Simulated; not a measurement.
# Thickness series of a TiB2/Be2C/TiB2 junction

How fast does the current through TiB2/Be2C/TiB2 fall with each added layer? Both electrodes are TiB2 AlB2(0001); the barrier is Be2C fluorite(111) (whole trilayers). In the first transport cell, after relaxation, the nearest pair of electrode and barrier is B–C at 1.99 Å, along the normal, at the lower face and B–C at 1.99 Å, along the normal, at the upper one. All share a net of side 3.03 Å, which strains the lower electrode by +0.0 % and the barrier by -1.0 %, against typed lattice constants near PBE's. The first steps treat the bulk electrodes alone.

Calculated with an electronic-structure code; PBE DFT, plane waves, PAW files, in the first sound run; inputs show where later runs differ.

Report form: the programs' logs are mostly left out.

### Step 1. The starting structure

It takes space group P6/mmm (No. 191, hexagonal). Conventional cell: a = 3.030 Å, b = 3.030 Å, c = 3.230 Å, α = 90.00°, β = 90.00°, γ = 120.00°. Ti has 12 B at 2.38 Å nearest. Nearest to B lie 3 B at 1.75 Å and 6 Ti at 2.38 Å. Farther neighbours are not listed.

### Step 2. Layer spacing of the electrode

The electrode is held to the junction's net and relaxed along the normal; its spacing is used for the ideal lead layers.

input.yaml reads:

```yaml
crystal:
  lattice:
    - [3.03, 0.0, 0.0]
    - [-1.515, 2.6240569735, 0.0]
    - [0.0, 0.0, 3.23]
  atoms:
    - { symbol: Ti, position: [0.0, 0.0, 0.0] }
    - { symbol: B, position: [0.3333333333, 0.6666666667, 0.5] }
    - { symbol: B, position: [0.6666666667, 0.3333333333, 0.5] }
kpoints:
  mp_grid: { grid: [12, 12, 10] }
scf:
  occupations: { method: fermi_dirac, width: 0.1 }
  max_iter: 150
hamiltonian:
  xc: pbe
relax:
  f_tol: 0.01
  max_steps: 40
  cell: { fix: [a, b, angles] }
```

Command:

```bash
> dft run input.yaml --threads 4 --pin off --max-ram 12288MiB --backend cpu --events-out ev --progress --plain --runs-dir out
```

Wall time 2.8 s (4 threads of Arm Neoverse V2, shared host); peak memory 0.49 GiB; 7.2 s of CPU time.

Step by step:

```tsv
step	energy less that of the first step (eV)	largest force component (eV/Å)	pressure (GPa)	volume (Å³)
1	0.0000	0.0000	0.02	25.68
2	-0.0001	0.0000	0.32	25.65
3*	-0.0001	0.0000	0.32	25.65
```

Relaxation steps marked * repeat the geometry before them on a plane-wave basis chosen anew for their cell, so energy and pressure can jump there.

Forces are held to the 24 operations that the run works with; a distortion that breaks them can't arise in this run.

```tsv
conventional cell, symmetrised	before	after	change
a (Å)	3.030	3.030	+0.0 %
b (Å)	3.030	3.030	+0.0 %
c (Å)	3.230	3.226	-0.1 %
volume (Å³/atom)	8.56	8.55	-0.1 %
```

Final coordinates:

```xyz
3
Lattice="3.0300 0.0000 0.0000 -1.5150 2.6241 0.0000 0.0000 0.0000 3.2255" Properties=species:S:1:pos:R:3 pbc="T T T"
Ti    0.0000    0.0000    0.0000
B     0.0000    1.7494    1.6128
B     1.5150    0.8747    1.6128
```

This step gave:

* free energy: -2814.7005 eV
* Fermi energy: 15.18 eV
* pressure: 0.3210 GPa

### Step 3. Relaxation

System of this step: TiB2/Be2C/TiB2. The cell holds 21 atoms: 4 Ti, 8 B, 6 Be and 3 C. Cell: a = 3.030 Å, b = 3.030 Å, c = 34.185 Å, α = 90.0°, β = 90.0°, γ = 120.0°. Vacuum lies along c.

The starting distances are typed guesses, too rough for a quantity that is exponential in distance. A short slab in vacuum serves: only the barrier and the layers next to it are taken over, and later cells can add or drop layers in the barrier's middle. The dipole correction removes the field that unlike faces would set up across the vacuum.

input.yaml reads:

```yaml
crystal:
  lattice:
    - [3.03, 0.0, 0.0]
    - [-1.515, 2.6240569735, 0.0]
    - [0.0, 0.0, 34.1852152084]
  atoms:
    - { symbol: Ti, position: [0.0, 0.0, 0.2340192961] }
    - { symbol: B, position: [0.33333333, 0.66666667, 0.2812619415] }
    - { symbol: B, position: [0.66666667, 0.33333333, 0.2812619415] }
    - { symbol: Ti, position: [0.0, 0.0, 0.3285045869] }
    - { symbol: B, position: [0.33333333, 0.66666667, 0.3757472323] }
    - { symbol: B, position: [0.66666667, 0.33333333, 0.3757472323] }
    - { symbol: Be, position: [0.0, 0.0, 0.4079248855] }
    - { symbol: C, position: [0.33333333, 0.66666667, 0.4263399084] }
    - { symbol: Be, position: [0.66666667, 0.33333333, 0.4447549313] }
    - { symbol: Be, position: [0.33333333, 0.66666667, 0.4815849771] }
    - { symbol: C, position: [0.66666667, 0.33333333, 0.5] }
    - { symbol: Be, position: [0.0, 0.0, 0.5184150229] }
    - { symbol: Be, position: [0.66666667, 0.33333333, 0.5552450687] }
    - { symbol: C, position: [0.0, 0.0, 0.5736600916] }
    - { symbol: Be, position: [0.33333333, 0.66666667, 0.5920751145] }
    - { symbol: B, position: [0.66666667, 0.33333333, 0.6242527677] }
    - { symbol: B, position: [0.0, 0.0, 0.6242527677] }
    - { symbol: Ti, position: [0.33333333, 0.66666667, 0.6714954131] }
    - { symbol: B, position: [0.66666667, 0.33333333, 0.7187380585] }
    - { symbol: B, position: [0.0, 0.0, 0.7187380585] }
    - { symbol: Ti, position: [0.33333333, 0.66666667, 0.7659807039] }
kpoints:
  mp_grid: { grid: [8, 8, 1] }
scf:
  occupations: { method: fermi_dirac, width: 0.1 }
  max_iter: 150
hamiltonian:
  xc: pbe
efield:
  axis: 3
  dipole_correction: true
relax:
  f_tol: 0.04
  max_steps: 60
output:
  forces: true
```

It took 25 s on 4 threads; peak memory 0.92 GiB.

The steps of the relaxation:

```tsv
step	energy less that of the first step (eV)	largest force component (eV/Å)
1	0.0000	4.7785
2	-1.7889	2.5424
3	-2.4227	0.3008
4	-2.6083	0.3030
5	-2.6405	0.1452
6	-2.6445	0.0480
7	-2.6450	0.0125
```

The run keeps the 6 symmetry operations that it works with, so distortions that break them were not tested.

The atoms that moved most (Å):

```tsv
atom	dx	dy	dz	length
B16	0.000	0.000	0.581	0.581
B6	0.000	0.000	-0.581	0.581
B3	0.000	0.000	-0.454	0.454
B19	0.000	0.000	0.454	0.454
B2	0.000	0.000	-0.404	0.404
B20	0.000	0.000	0.404	0.404
Ti4	0.000	0.000	-0.385	0.385
Ti18	0.000	0.000	0.385	0.385
```

Numbers from this step:

| Quantity | Value |
| --- | --- |
| free energy | -12561.3667 eV |
| Fermi energy | 6.301 eV |

The largest force component on a free atom ends at 0.013 eV/Å. At one or more of this run's solves the program warned of density in the dipole ramp over its bound, where dipole, forces and levels can be off.

### Step 4. Transmission over a wide range of energy

This step: PBE DFT, plane waves, PAW files; ballistic transmission by layer matching between semi-infinite leads.

System of this step: TiB2/Be2C/TiB2. The cell holds 55 atoms: 32 B, 14 Ti, 6 Be and 3 C. Its edges and angles: a = 3.030 Å, b = 3.030 Å, c = 68.427 Å, α = 90.0°, β = 90.0°, γ = 120.0°. Regions: left electrode, 23 atoms (16 B and 7 Ti); barrier, 9 atoms (6 Be and 3 C); right electrode, 23 atoms (16 B and 7 Ti). Vacuum lies along c.

The relaxed core is set between ideal electrode layers (this cell holds 9 atomic planes between the electrodes; where that differs from the relaxed slab, whole periods were copied in or cut out without a new relaxation), which the solver continues as semi-infinite leads. A wide energy window on a coarse mesh (12×12) shows where the Fermi level lies against the barrier's bands; the projected density of states shows how far the metals' states reach in.

input.yaml reads:

```yaml
crystal:
  lattice:
    - [3.03, 0.0, 0.0]
    - [-1.515, 2.6240569735, 0.0]
    - [0.0, 0.0, 68.4274671844]
  atoms:
    - { symbol: B, position: [0.33333333, 0.66666667, 0.1022981017] }
    - { symbol: B, position: [0.66666667, 0.33333333, 0.1022981017] }
    - { symbol: Ti, position: [0.0, 0.0, 0.1258669881] }
    - { symbol: B, position: [0.33333333, 0.66666667, 0.1494358744] }
    - { symbol: B, position: [0.66666667, 0.33333333, 0.1494358744] }
    - { symbol: Ti, position: [0.0, 0.0, 0.1730047608] }
    - { symbol: B, position: [0.33333333, 0.66666667, 0.1965736471] }
    - { symbol: B, position: [0.66666667, 0.33333333, 0.1965736471] }
[... 43 atom lines left out ...]
    - { symbol: B, position: [0.0, 0.0, 0.8505641256] }
    - { symbol: Ti, position: [0.33333333, 0.66666667, 0.8741330119] }
    - { symbol: B, position: [0.66666667, 0.33333333, 0.8977018983] }
    - { symbol: B, position: [0.0, 0.0, 0.8977018983] }
kpoints:
  mp_grid: { grid: [12, 12, 1] }
scf:
  occupations: { method: fermi_dirac, width: 0.1 }
  max_iter: 150
hamiltonian:
  xc: pbe
output:
  transmission:
    kmesh: [12, 12]
    e_range: [-3, 3]
    de: 0.1
    leads: [[9, 12], [43, 46]]
  dos: { projected: true, e_range: [-6, 5], de: 0.05 }
  write_potential: true
  write_density: true
  volumetric_format: npy
  elf: true
```

The job ended after 1.9 min (4 threads; peak memory 4.3 GiB).

This step gave:

| Property | Result |
| --- | --- |
| free energy | -41334.3496 eV |
| Fermi energy | 10.45 eV |
| level to which the leads are filled | 0 eV from the Fermi level |
| transmission at the Fermi level (a spin, zone mean) | 0.04249 |
| channels of the lower lead | 0.2708 |
| channels of the upper lead | 0.2708 |
| potential step in the lower lead | 20.7 meV |
| potential step in the upper lead | 20.7 meV |

One spin. The transmission, zone mean by energy, zero at the Fermi level:

```tsv
energy (eV)	transmission, zone mean
-3.00	0.173
-2.90	0.252
-2.70	0.111
-2.40	0.109
-2.10	0.138
-1.90	0.161
-1.70	0.265
-1.60	0.252
-1.30	0.143
-1.00	0.0835
-0.70	0.0618
-0.40	0.0348
-0.10	0.0390
0.00	0.0425
0.10	0.0260
0.40	0.0156
0.70	0.0255
1.00	0.0782
1.30	0.0531
1.60	0.0648
1.90	0.264
2.10	0.351
2.30	0.366
2.40	0.245
2.60	0.200
2.70	0.156
3.00	0.264
```

One spin. The open channels, zone mean, lower lead = upper lead by energy, zero at the Fermi level:

energy (eV), open channels, zone mean, lower lead = upper lead and a bar:
```
    -3.00       0.97 ###########
    -2.80       0.68 #######
    -2.70       0.72 ########
    -2.50       0.69 #######
    -2.40       0.65 #######
    -2.20       0.67 #######
    -2.00       0.72 ########
    -1.90       0.76 ########
    -1.70       0.85 ##########
    -1.50       0.90 ##########
    -1.40       0.81 #########
    -1.20       0.85 ##########
    -1.10       0.60 ######
    -0.90       0.65 ######
    -0.70       0.65 ######
    -0.60       0.65 ######
    -0.40       0.22 
    -0.20       0.22 
    -0.10       0.27 #
     0.00       0.27 #
     0.10       0.35 ##
     0.20       0.31 #
     0.40       0.77 ########
     0.60       0.70 #######
     0.70       0.74 ########
     0.90       1.08 #############
     1.10       1.20 ###############
     1.20       1.24 ###############
     1.40       1.18 ###############
     1.50       1.42 ##################
     1.70       1.70 ######################
     1.90       1.95 ##########################
     2.00       1.85 #########################
     2.20       1.95 ##########################
     2.40       1.49 ###################
     2.50       1.45 ###################
     2.70       1.42 ##################
     2.80       1.77 #######################
     3.00       2.21 ##############################
```

Transmission over k1 and k2. At 0.0000 eV from the Fermi level.

Ten even steps from '0' (0.000) to '9' (0.667):
```
000000000000
000000000000
000000000000
000002000000
000029920000
000009990000
000002992000
000000020000
000000000000
000000000000
000000000000
000000000000
```
Columns: k1 (b1) from -0.5 to 0.417; rows upwards: k2 (b2) from -0.5 to 0.417.

Open channels of the lower lead over k1 and k2. At 0.0000 eV from the Fermi level.

Ten even steps from '_' (0.00) to '@' (3.00):
```
________________--____--
________**______________
________________________
____**____**____**____--
________**----**________
__________--@@--________
__________**----**______
__--____**____**____**__
________________________
________________**______
__--____--______________
________________________
```
Columns: k1 (b1) from -0.5 to 0.417; rows upwards: k2 (b2) from -0.5 to 0.417.

Projected DOS an atom over height of the atomic layer and energy from the Fermi level. Layers: B2 Ti B2 Ti B2 Ti B2 Ti B2 Ti B2 Ti B2 Ti B2 Be C Be Be C Be Be C Be B2 Ti B2 Ti B2 Ti B2 Ti B2 Ti B2 Ti B2 Ti B2; projections on atoms miss part of the total, and the computed bands can run out at the top of the range; a column is the mean of 3 neighbouring layers, the last of those left over.

Ten even steps from '_' (0.01 states/eV) to '@' (1.74 states/eV), each cell a mean:
```
__......__________......__
__::::::..______..::::::__
::--::--::______::--::--::
****--**--______--**--****
++@@++@@++______++@@++@@++
--##==##**______**##==##--
::**--**--______--**--**::
..==::==::______::==::==..
..::..::..______..::..::..
....__..__________..__....
--..__....______....__..--
........__________........
::::..::..______..::..::::
..::..::..______..::..::..
::::..::....__....::..::::
::--::--::......::--::--::
::--==--::......::--==--::
::::::::::......::::::::::
..::::..::......::..::::..
....::..::......::..::....
..........................
..........................
```
Columns: height of the atomic layer (Å) from 8.61 to 59.8 (not evenly spaced); rows upwards: energy from the Fermi level (eV) from -6 to 5.

ELF in the ca plane at fractional y = 0.667, with atoms of B and C and Be and Ti within 0.2 Å of it. It is the smooth field of the valence electrons, not physical close to the nuclei.

Values, 5 rows by 16 columns, each cell a mean:
```
0.38 0.21 0.38 0.49 0.19 0.34 0.58 0.26 0.43 0.24 0.65 0.72 0.51 0.78 0.41 0.81
0.49 0.15 0.49 0.60 0.16 0.37 0.67 0.40 0.68 0.39 0.59 0.60 0.39 0.70 0.39 0.68
0.53 0.32 0.53 0.48 0.34 0.43 0.39 0.58 0.59 0.57 0.18 0.26 0.12 0.30 0.13 0.30
0.46 0.39 0.47 0.35 0.41 0.41 0.18 0.60 0.40 0.59 0.05 0.16 0.08 0.18 0.06 0.21
0.55 0.17 0.55 0.63 0.20 0.40 0.68 0.48 0.77 0.48 0.49 0.48 0.28 0.60 0.33 0.55
```
Columns run along c (16.0 Å, from fractional 0.34 to 0.57 of the cell), rows up along a (3.0 Å). Atoms in or near the plane, at fractional coordinates: B at (0.39, 0.33), B at (0.43, 0.33), C at (0.46, 0.33), Be at (0.49, 0.33), Be at (0.55, 0.33).

Valence density in the ca plane at fractional y = 0.667, with atoms of B and C and Be and Ti within 0.2 Å of it. It is the smooth field of the valence electrons, not physical close to the nuclei.

Values in units of 1e0 e/Å³, 5 rows by 16 columns, each cell a mean:
```
0.3 0.2 0.6 0.4 0.5 0.5 0.4 0.6 0.3 0.3 0.7 0.3 0.3 0.7 0.4 0.2
0.4 0.2 0.5 0.3 0.3 0.4 0.3 0.5 0.5 0.4 0.5 0.4 0.5 0.5 0.4 0.5
1.1 0.3 0.3 0.1 0.2 0.2 0.2 0.3 4.0 2.3 0.2 2.5 3.7 0.3 1.2 4.9
1.3 0.3 0.2 0.1 0.1 0.2 0.2 0.2 5.5 3.2 0.2 3.5 5.2 0.2 1.7 6.8
0.6 0.3 0.4 0.2 0.3 0.4 0.3 0.4 1.1 0.7 0.4 0.7 1.0 0.4 0.5 1.3
```
Columns run along c (16.0 Å, from fractional 0.46 to 0.70 of the cell), rows up along a (3.0 Å). Atoms in or near the plane, at fractional coordinates: Be at (0.49, 0.33), Be at (0.55, 0.33), Ti at (0.59, 0.33), Ti at (0.64, 0.33), Ti at (0.69, 0.33).

Electrostatic potential energy in the ca plane at fractional y = 0.667, with atoms of B and C and Be and Ti within 0.2 Å of it. With pseudopotentials it is smooth inside the atoms' cores, unlike the true potential.

Ten even steps from '0' (-43 eV) to '9' (11 eV), each cell a mean:
```
99877899999877899999999999999988999889999988
99876899999877889999989999999988899889999988
99988899999988999999999999999999999999999999
68999997569999998568996579976789999998667999
17999982017999984005870028831379999996215899
06999982017999983005870028730379999996114899
58999996468999997458985479865689999998557999
99988999899988999899999999999999999999999999
```
Columns run along c (16.0 Å, from fractional 0.34 to 0.57 of the cell; values clipped at the 3rd and 97th percentile), rows up along a (3.0 Å). Atoms in or near the plane, at fractional coordinates: B at (0.39, 0.33), B at (0.43, 0.33), C at (0.46, 0.33), Be at (0.49, 0.33), Be at (0.55, 0.33).

At the Fermi level the transmission is 0.042, as a zone mean for one spin on this coarse mesh. At the Fermi level the layers of this cell's barrier hold from 0.0010 to 0.25 states an eV and atom. In the worse lead the potential repeats within 21 meV, which the program lets pass.

### Step 5. Conductance on a fine mesh, atomic planes in the barrier 6, gap between the electrodes 6.81 Å

System of this step: TiB2/Be2C/TiB2. The cell holds 52 atoms: 32 B, 14 Ti, 4 Be and 2 C. Cell: a = 3.030 Å, b = 3.030 Å, c = 65.914 Å, α = 90.0°, β = 90.0°, γ = 120.0°. Regions: left electrode, 23 atoms (16 B and 7 Ti); barrier, 6 atoms (4 Be and 2 C); right electrode, 23 atoms (16 B and 7 Ti). Vacuum lies along c.

The conductance needs T(E) within ten thermal energies of the Fermi level, on steps under 1.5 kT, and a finer mesh (30×30), since the current can rest on few wavevectors.

input.yaml reads:

```yaml
crystal:
  lattice:
    - [3.03, 0.0, 0.0]
    - [-1.515, 2.6240569735, 0.0]
    - [0.0, 0.0, 65.914130392]
  atoms:
    - { symbol: B, position: [0.33333333, 0.66666667, 0.1061987765] }
    - { symbol: B, position: [0.66666667, 0.33333333, 0.1061987765] }
    - { symbol: Ti, position: [0.0, 0.0, 0.1306663555] }
    - { symbol: B, position: [0.33333333, 0.66666667, 0.1551339346] }
    - { symbol: B, position: [0.66666667, 0.33333333, 0.1551339346] }
    - { symbol: Ti, position: [0.0, 0.0, 0.1796015137] }
    - { symbol: B, position: [0.33333333, 0.66666667, 0.2040690928] }
    - { symbol: B, position: [0.66666667, 0.33333333, 0.2040690928] }
[... 40 atom lines left out ...]
    - { symbol: B, position: [0.66666667, 0.33333333, 0.8448660654] }
    - { symbol: Ti, position: [0.0, 0.0, 0.8693336445] }
    - { symbol: B, position: [0.33333333, 0.66666667, 0.8938012235] }
    - { symbol: B, position: [0.66666667, 0.33333333, 0.8938012235] }
kpoints:
  mp_grid: { grid: [12, 12, 1] }
scf:
  occupations: { method: fermi_dirac, width: 0.1 }
  max_iter: 150
hamiltonian:
  xc: pbe
output:
  transmission:
    kmesh: [30, 30]
    e_range: [-0.26, 0.27]
    de: 0.0375
    leads: [[9, 12], [40, 43]]
```

It took 94 s on 4 threads; peak memory 3.5 GiB.

Numbers from this step:

| Quantity | Value |
| --- | --- |
| free energy | -40897.2264 eV |
| Fermi energy | 10.47 eV |
| transmission at the Fermi level (a spin, zone mean) | 0.05198 |
| channels of the lower lead | 0.2367 |
| channels of the upper lead | 0.2367 |
| potential step in the lower lead | 21.2 meV |
| ballistic conductance of the lower lead | 2.15e14 S/m² |
| potential step in the upper lead | 21.2 meV |
| ballistic conductance of the upper lead | 2.15e14 S/m² |
| junction conductance | 5.41e13 S/m² |
| error estimates by source, in the log's order | 0.6, 0.7, 21.8, 17, 3.7 % |
| resistance-area product beyond the leads | 0.01385 Ω um² |

One spin. The transmission, zone mean by energy, zero at the Fermi level:

```tsv
energy (eV)	transmission, zone mean
-0.260	0.0656
-0.223	0.0602
-0.185	0.0607
-0.147	0.0687
-0.110	0.0708
-0.072	0.0595
-0.035	0.0547
0.003	0.0520
0.040	0.0559
0.077	0.0598
0.115	0.0537
0.152	0.0535
0.190	0.0495
0.228	0.0509
0.265	0.0540
```

One spin. The open channels, zone mean, lower lead = upper lead by energy, zero at the Fermi level:

```tsv
energy (eV)	open channels, zone mean, lower lead = upper lead
-0.260	0.208
-0.223	0.174
-0.185	0.161
-0.147	0.174
-0.110	0.203
-0.072	0.17
-0.035	0.137
0.003	0.237
0.040	0.283
0.077	0.33
0.115	0.357
0.152	0.343
0.190	0.423
0.228	0.403
0.265	0.483
```

Transmission over k1 and k2. At 0.0025 eV from the Fermi level.

Values, 12 rows by 16 columns, each cell a mean:
```
0.00 0.00 0.00 0.00 0.00 0.01 0.00 0.00 0.00 0.00 0.11 0.07 0.00 0.02 0.13 0.03
0.00 0.00 0.00 0.00 0.01 0.05 0.00 0.00 0.00 0.00 0.06 0.04 0.00 0.00 0.01 0.09
0.02 0.00 0.00 0.00 0.00 0.01 0.04 0.00 0.00 0.00 0.00 0.02 0.00 0.00 0.00 0.00
0.02 0.01 0.04 0.01 0.00 0.00 0.08 0.00 0.00 0.00 0.02 0.04 0.01 0.03 0.13 0.13
0.00 0.00 0.00 0.03 0.06 0.07 0.22 0.62 0.22 0.13 0.07 0.00 0.00 0.00 0.00 0.00
0.00 0.00 0.00 0.00 0.00 0.02 0.41 0.94 0.95 0.53 0.01 0.00 0.00 0.00 0.00 0.00
0.00 0.00 0.00 0.00 0.00 0.00 0.08 0.63 0.85 0.82 0.21 0.04 0.00 0.00 0.00 0.00
0.05 0.14 0.07 0.00 0.00 0.05 0.08 0.00 0.10 0.24 0.01 0.04 0.05 0.03 0.00 0.00
0.02 0.01 0.01 0.02 0.01 0.02 0.00 0.00 0.00 0.06 0.05 0.00 0.00 0.00 0.02 0.00
0.02 0.00 0.00 0.00 0.01 0.01 0.00 0.00 0.00 0.00 0.05 0.01 0.00 0.00 0.00 0.00
0.05 0.12 0.01 0.00 0.00 0.18 0.00 0.00 0.00 0.00 0.00 0.03 0.00 0.00 0.00 0.00
0.00 0.03 0.07 0.02 0.01 0.11 0.00 0.00 0.00 0.00 0.00 0.02 0.01 0.01 0.00 0.00
```
Columns: k1 (b1) from -0.5 to 0.467; rows upwards: k2 (b2) from -0.5 to 0.467.

G = 5.4e13 S/m² (1/G = 0.0185 Ω µm²). The largest error estimate is 22 %, from the mesh across the current. In the worse lead the potential repeats within 21 meV, which the program lets pass, though it still puts 17 % of error on the junction's conductance through them. By hand, Landauer's formula with T at one energy: G = (e²/h) ΣT / A = 3.874e-5 S × 0.104 / 7.951 Å² = 5.1e13 S/m², with T summed over both spins. The printed value averages T over the Fermi window and is 1.1 times this.

(Continued in part 2 of 3.)

[Logs are printed without paths, hosts, clocks, repeated set-up lines and the standing remarks that a program may print on its own settings, such as how far it seeks lower states.]

[Hosts, paths, dates, database ids (printed as entryN), source tags and the programs' standing remarks are cut or masked in the printed files.]
